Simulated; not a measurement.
# TlCl, one cell by several methods

```
Tl Cl
1.0
     0.00000    3.26551    3.26551
     3.26551    0.00000    3.26551
     3.26551    3.26551    0.00000
Tl Cl
1 1
Direct
  0.00000 0.00000 0.00000
  0.50000 0.50000 0.50000
```

Atom numbers follow the list: Tl1, Cl2.

The cell was built from the rocksalt type and relaxed in the same program, and has space group Fm-3m; it needn't be a known or the stable phase.

No spin–orbit coupling, which matters for the heavy atoms here.

All numbers are computed: DFT, PBE, PAW with the program's default frozen-core files, scalar-relativistic; DFT, PBE, all-electron PAW with datasets made for the crystal, scalar-relativistic; DFT, PBE, all-electron LAPW, scalar-relativistic.

For PAW: a Γ-centred 12×12×12 k mesh, Fermi–Dirac smearing of 0.05 eV, cutoff 420 eV, no spin polarisation. The crystal-made all-electron datasets (AE datasets) take a cutoff of 240 eV at this cell. LAPW targets a basis error of 1 meV/atom. The runs share mesh, smearing and spin set-up. Plane-wave (PAW) pressures include the program's estimate of the Pulay term.

Stress and pressure are positive in compression.

Levels count from the top of the valence band.

```tsv
quantity	PAW	AE datasets	LAPW
pressure (GPa)	0.01	0.01	0.01
band gap (eV)	2.556	2.556	2.556
highest filled level at Γ (eV)	-1.620	-1.620	-1.620
lowest empty level at Γ (eV)	6.817	6.817	6.817
highest filled level at L (eV)	0.000	0.000	0.000
lowest empty level at L (eV)	2.556	2.556	2.556
highest filled level at U (eV)	-1.212	-1.212	-1.212
lowest empty level at U (eV)	4.423	4.423	4.423
```

Run times: 3 timed runs behind this (inputs of 2 atoms) took 12 to 23 s of wall time each, on one thread of Arm Neoverse V1. Launch command: `dft run input.yaml --threads 1 --pin off --max-ram 2048MiB --backend cpu --events-out ev --progress --plain --runs-dir out`. The hosts were shared, so the times are rough. The program was a development build.
